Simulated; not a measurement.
# Two states of LaNiO3

```
Ni O La
1.0
     3.94590    0.00000    0.00000
     0.00000    3.94590    0.00000
     0.00000    0.00000    7.89180
Ni O La
2 6 2
Direct
  0.00000 0.00000 0.00000
  0.00000 0.00000 0.50000
  0.50000 0.00000 0.00000
  0.50000 0.00000 0.50000
  0.00000 0.50000 0.00000
  0.00000 0.50000 0.50000
  0.00000 0.00000 0.25000
  0.00000 0.00000 0.75000
  0.50000 0.50000 0.25000
  0.50000 0.50000 0.75000
```

Level: PBEsol; 420 eV; 5×5×3 (shifted by 0.5, 0.5, 0 steps) mesh; fermi-dirac occupations (width 0.1 eV); the program, fixed geometry.

State A: Ni1 up, Ni2 up (collinear spin). State B: Ni1 up, Ni2 down (collinear spin).

Compare the two self-consistent states.

State A is lower by 1.4 meV an atom at zero smearing; in free energy at this smearing B lies +0.6 meV an atom from A. So small a gap isn't resolved on this mesh where a state is a metal.

```tsv
state	free energy (meV/atom)	largest moment in a small sphere (μB)	net moment (μB/cell)	gap on mesh (eV)	pressure (GPa)	largest force (eV/Å)
A	0.0	0.37	0.91	metal	-19.5	0.00
B	0.6	0.31	0.00	metal	-19.5	0.00
```

Origin: a known structure type with other elements, at an estimated volume, so it need not be a known compound. Caveats: semilocal functionals often miss the gap of such magnets; the k mesh is coarse if the cell is a metal; atoms or cell far from equilibrium.

Cost: of two timed runs behind this (inputs of 10 atoms), the shorter needed 56 s of wall time and the longer 63 s, on 2 threads (processor not recorded). The program was a development build.
